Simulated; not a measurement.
Level of theory: DFT PBE, scalar-relativistic, plane waves, PAW. All cells share a 420 eV cutoff and Γ-centred k meshes spaced at most about 0.3 Å⁻¹ (about 0.25 or finer for metals, 2π included). No spin polarisation.

All energies are static (0 K, no zero-point motion).

Question: Order these relaxed structures of CaSi3N2 by energy, lowest first, with the energy over the lowest of them.
A.

```cif
data_structure
_symmetry_space_group_name_H-M 'P6_3/mmc'
_symmetry_Int_Tables_number 194
_cell_length_a 6.8526
_cell_length_b 6.8526
_cell_length_c 7.7279
_cell_angle_alpha 90.000
_cell_angle_beta 90.000
_cell_angle_gamma 120.000
_cell_volume 314.27
loop_
_atom_site_label
_atom_site_type_symbol
_atom_site_symmetry_multiplicity
_atom_site_Wyckoff_symbol
_atom_site_fract_x
_atom_site_fract_y
_atom_site_fract_z
_atom_site_occupancy
Ca1 Ca 2 a 0.00000 0.00000 0.00000 1
Si1 Si 6 h 0.22169 0.44339 0.75000 1
N1 N 4 f 0.66667 0.33333 0.82126 1
```

B.

```cif
data_structure
_symmetry_space_group_name_H-M 'P6/mmm'
_symmetry_Int_Tables_number 191
_cell_length_a 5.0670
_cell_length_b 5.0670
_cell_length_c 3.3913
_cell_angle_alpha 90.000
_cell_angle_beta 90.000
_cell_angle_gamma 120.000
_cell_volume 75.40
loop_
_atom_site_label
_atom_site_type_symbol
_atom_site_symmetry_multiplicity
_atom_site_Wyckoff_symbol
_atom_site_fract_x
_atom_site_fract_y
_atom_site_fract_z
_atom_site_occupancy
Ca1 Ca 1 a 0.00000 0.00000 0.00000 1
Si1 Si 3 g 0.50000 0.00000 0.50000 1
N1 N 2 c 0.33333 0.66667 0.00000 1
```

Answer: B (0 meV/atom), A (83 meV/atom). Forms: B P6/mmm; A P6_3/mmc. B holds Si–Si nets (shortest 2.53 Å); A holds Si–Si units of three or more atoms (shortest 2.30 Å) and N–N pairs as short as in free N₂ molecules (shortest 1.10 Å). Both come from invented guesses. The lowest form computed isn't among them: it has space group P-3m1 (No. 164), 11.8 Å³/atom and lies 0.64 eV/atom below the best shown. Even the lowest of the cells shown lies +0.41 eV/atom against the elements.

A magnetic state wasn't ruled out in cells without spin, among them P6/mmm, P6_3/mmc. Cells relaxed within their symmetry can be saddle points. Some types were kept out of the candidates beforehand, so the set may lack a known form.
